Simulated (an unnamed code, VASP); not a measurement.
**SbS: VASP beside the unnamed code**

File INCAR:

```
PREC = Accurate ; ENCUT = 600
EDIFF = 1E-7 ; ISMEAR = 0
SIGMA = 0.1 ; LREAL = False
LASPH = True ; NELM = 100
ALGO = Normal ; ISIF = 3
LWAVE = False ; LCHARG = False
GGA = PE ; IBRION = 2
NSW = 90 ; EDIFFG = -0.04
```

Contents of KPOINTS:

```
regular mesh
0
Gamma
  4 4 4
```

Contents of POSCAR:

```
SbS
1.0
    3.9573932100      0.0000000000      0.0000000000
    0.0000000000      3.9573932100      0.0000000000
    0.0000000000      0.0000000000      3.9573932100
Sb S
1 1
Direct
    0.5000000000      0.5000000000      0.5000000000
    0.0000000000      0.0000000000      0.0000000000
```

Input for the unnamed code:

```yaml
crystal:
  lattice:
    - [3.95739321, 0.0, 0.0]
    - [0.0, 3.95739321, 0.0]
    - [0.0, 0.0, 3.95739321]
  atoms:
    - { symbol: Sb, position: [0.5, 0.5, 0.5] }
    - { symbol: S, position: [0.0, 0.0, 0.0] }
basis:
  ecutwfc: 420
kpoints:
  mp_grid: { grid: [4, 4, 4] }
hamiltonian:
  xc: pbe
scf:
  occupations: { method: gaussian, width: 0.1 }
  lower_state_search: "off"
output:
  forces: true
  stress: true
  eigenvalues: true
relax:
  adjacent_minimum: "off"
  f_tol: 0.04
  max_steps: 70
  cell: { stress_tol: 0.4 }
```

Alike in both runs: task relaxation of cell and atoms; functional PBE; k mesh 4 × 4 × 4; occupations gaussian, width 0.1 eV; no spin polarisation.

```csv
,VASP,unnamed code
version,VASP 6.6.1,unnamed code
potentials or method,"VASP PAW PBE potentials, release 64 (Sb, S)","scalar-relativistic, plane waves, PAW"
plane-wave cutoff (eV),600,420
valence electrons in the cell,11,21
```

|  | VASP | unnamed code | unnamed code less VASP |
| --- | --- | --- | --- |
| gap on the k mesh at the Fermi level, each at its own relaxed structure (eV) | none | none | - |
| relaxed volume (Å³/atom) | 21.52 | 21.51 | -0.006 |
| relaxed cell length with the largest relative difference (Å) | 3.504 | 3.504 | -0.0004 |
| energy change over the relaxation (meV/atom) | -514 | -505 | +9.4 |

A gap of «none» marks a metal or a gap that the smearing closes. The two sets of potentials don't hold the same shells in valence.

Caveats: the k mesh is coarse (spacing up to 0.40 Å⁻¹), so the values aren't converged; the volume moved by over 15 % (VASP). Spin-orbit coupling is left out, which matters for the levels of Sb.

Time and hardware:

|  | VASP | unnamed code |
| --- | --- | --- |
| wall time | not given | 10 s |
| run on | 1 core | 1 thread |
| processor | AMD EPYC 7R43 (Zen 3) | AMD EPYC (Zen 3) |
| launch command | `mpirun -np 1 vasp_std > vasp.out` | `dft run input.yaml --threads 1 --pin off --max-ram 2560MiB --backend cpu --events-out ev --progress --plain --runs-dir out` |

Each time is that of a single run on a host shared with other jobs, which can slow it. The unnamed code's time covers its whole relaxation, of 6 steps. The unnamed code was a development build. These times show the scale of the cost.
